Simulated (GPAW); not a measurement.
Te2Os:

```
CELL_PARAMETERS angstrom
0.00000 3.35547 3.35547
3.35547 0.00000 3.35547
3.35547 3.35547 0.00000
ATOMIC_POSITIONS crystal
Os 0.00000 0.00000 0.00000
Te 0.25000 0.25000 0.25000
Te 0.75000 0.75000 0.75000
```

The cell comes from a database or a generator and needn't be the stable form of this composition.

Base run:

| Quantity | Value |
| --- | --- |
| Program | GPAW 26.7.0 |
| Functional | r2SCAN |
| Potentials or basis | GPAW PAW data sets (gpaw-data 1.2.1) |
| Cutoff | 600 eV |
| Basis | pw |
| k mesh | 7 × 7 × 7 |
| Occupations | fermi-dirac, width 0.05 eV |
| Spin | no spin polarisation |

Its results: pressure -9.7 GPa.

**Question.** The run is repeated on the same cell with these changes: functional from r2SCAN to PBE. What comes out?

**Answer.** Pressure -8.5 GPa.

Caveats: the PAW data sets were made with another functional, which shifts forces and pressure a little (some runs).

Not every run made on this cell is shown here.

Wall time of the runs with 3 atoms in the input: PBE band structure, 52 s; r2SCAN band structure, 2.6 min. They ran on one thread of Intel Xeon 6975P-C (Granite Rapids). Each time covers all that its run computed. The hosts were shared with other jobs, which can slow a run.
